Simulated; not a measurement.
# Structure search for Lu5F

Level of theory: DFT PBE, scalar-relativistic, plane waves, PAW. All cells share a 420 eV cutoff and Γ-centred k meshes spaced at most about 0.3 Å⁻¹ (about 0.25 or finer for metals, 2π included). No spin polarisation.

The zero of energy is the elements' standard structures at the same level (F₂ as a molecule); no fitted shifts are applied.

All energies are static (0 K, no zero-point motion). Larger cells and other orderings weren't all tried, so the list isn't exhaustive.

Invented guesses were relaxed alike, and ends that match in structure were merged. ΔE counts from the first row. Coordination counts Lu atoms around F (those within 1.25 times the shortest such distance or 1.15 times the sum of covalent radii, 1.27 where that leaves under three; a plus sign parts nearer from farther groups; the shortest distance is added where it exceeds 1.18 times the sum of covalent radii). The ends were matched against large subsets of the Crystallography Open Database and the Materials Project, so a missing match doesn't prove that a structure is unreported.

```csv
#,reached from,type and space group,atoms,Å³/atom,coordination,ΔE (meV/atom),gap on mesh (eV),in databases
1,Mg5Hg type (P-62m),P-62m (No. 189),6,26.5,F 12 from 3.3 Å,0,0.00,no match
2,random cell,I4/mmm (No. 139),6,30.5,F 4,109,0.00,no match
3,random cell,P6/mmm (No. 191),6,27.9,F 2+12 from 3.0 Å,209,0.00,no match
4,random cell,I4/mmm (No. 139),6,29.7,F 8+2 from 3.1 Å,231,0.00,no match
5,LaZn5 type (P6/mmm),P6/mmm (No. 191),6,32.9,F 6+12 from 3.6 Å,574,0.00,no match
```

The lowest: Space group P-62m (No. 189), hexagonal, a = 5.845 Å, c = 5.377 Å. Around Lu on a site of symmetry m2m lie 10 Lu at 3.28–3.42 Å and 2 F at 3.29 Å; Lu on a site of symmetry -6 is surrounded by 9 Lu at 3.34–3.37 Å and 3 F at 3.37 Å; F is surrounded by 12 Lu at 3.29–3.37 Å. Its energy over the elements is −0.15 eV/atom. Whether it is stable depends on the other phases of the system, which aren't compared here. An observed structure of this formula, if there is one, may be missing.

```
Lu F
1.0
     5.84528    0.00000    0.00000
    -2.92264    5.06216    0.00000
     0.00000    0.00000    5.37658
Lu F
5 1
Direct
  0.32377 0.00000 0.50000
  0.67623 0.67623 0.50000
  0.00000 0.32377 0.50000
  0.33333 0.66667 0.00000
  0.66667 0.33333 0.00000
  0.00000 0.00000 0.00000
```

The second: Space group I4/mmm (No. 139), tetragonal, a = 7.836 Å, c = 5.954 Å. Lu on a site of symmetry m2m is surrounded by 1 F at 2.37 Å, 5 Lu at 3.08–3.35 Å and 2 Lu at 3.80 Å; around Lu on a site of symmetry 4/mmm lie 2 F at 2.98 Å, 4 Lu at 3.17 Å and 8 Lu at 3.80 Å; around F lie 4 Lu at 2.37 Å and 2 Lu at 2.98 Å. Counting Lu atoms around F, the first has F 12 from 3.3 Å and the second has F 4. Cells relaxed within their symmetry can be saddle points. Some candidate types were left out of the draw beforehand, so a known form may be missing.
